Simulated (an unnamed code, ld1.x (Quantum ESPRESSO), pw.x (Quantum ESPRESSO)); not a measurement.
# Equation-of-state test of one RRKJ potential (W)

```json
{
 "Element": "tungsten",
 "Generator": "ld1.x (Quantum ESPRESSO) 7.5",
 "Type": "norm-conserving RRKJ (Kleinman–Bylander form)",
 "Functional": "PBE",
 "Relativity": "scalar-relativistic",
 "Frozen core": "[Xe] 4f14",
 "Valence charge": "6",
 "Reference configuration": "5d4 6s2 6p0",
 "Partial waves": "6p (bound, empty): rc 2.85 bohr; 5d (bound): rc 2.70 bohr; 5f channel at 0.45 Ry: rc 2.85 bohr; 6s (bound): rc 2.75 bohr",
 "Local potential": "the s channel",
 "Core correction": "none"
}
```

Atomic tests: cutoffs needed: 21 Ry and 25 Ry (the cutoffs (Ry, on a coarse ladder) from which the occupation-weighted sum of valence levels, in a spherical-Bessel basis at the reference potential, stays within 10 and 1 mRy of its value at 400 Ry); ghost test: no extra level below or beside the all-electron valence levels (p, d, f, s tested) (spherical-Bessel basis up to 400 Ry, 20 bohr box); largest excitation error: +71 meV (all-electron minus pseudo) for 5d4 6s0 6p0, out of 7 test configurations.

Crystal test: diamond W in pw.x 7.5, no spin, 8³ k-points, Fermi–Dirac smearing 0.01 Ry, cutoffs 35/140 Ry. The reference is all-electron LAPW (unnamed code) with the same functional, mesh and smearing; V0 and B0 come from Birch–Murnaghan fits to the pressures at five volumes. Errors are pseudo minus all-electron; Δ is the rms difference of the E(V) curves that follow from these fits, minima aligned, over ±6 % about the mean V0. Mesh and smearing are coarse, so the numbers serve the comparison and aren't converged zero-temperature values; the lattice is a test structure that the element need not adopt.

All-electron: a0 = 5.834 Å (V0 = 24.82 Å³/atom), B0 = 119.3 GPa.

Question: How far does the potential miss the all-electron equation of state?

Answer: mean pressure error (GPa): -0.68; a0 (Å): 5.823; a0 error (%): -0.19; B0 error (%): -6.7; Δ (meV/atom): 4.0. The largest radius (2.85 bohr) exceeds half the bond length (2.39 bohr), so the spheres overlap, which is one possible source of error among others.

```tsv
V (Å³/atom)	P all-electron (GPa)	P pseudo (GPa)
23.598	6.65	5.40
24.219	3.09	2.18
24.840	-0.08	-0.70
25.461	-2.88	-3.28
26.082	-5.37	-5.58
```

Question: At the middle volume, how do free energy and pressure move when the wave cutoff is lowered (ecutrho kept at four times it)?

Answer:

```
cutoff (Ry)  shift of F (meV/atom)  shift of P (GPa)
         16                +1303.0            -40.52
         21                  +53.6             -3.11
         28                   +3.9             -0.02
```

The run at the middle volume (29 k-points, 9 iterations) took about 5.9 s on one core of a shared host (Neoverse-V1, 64 threads, 495 GiB, load 38).
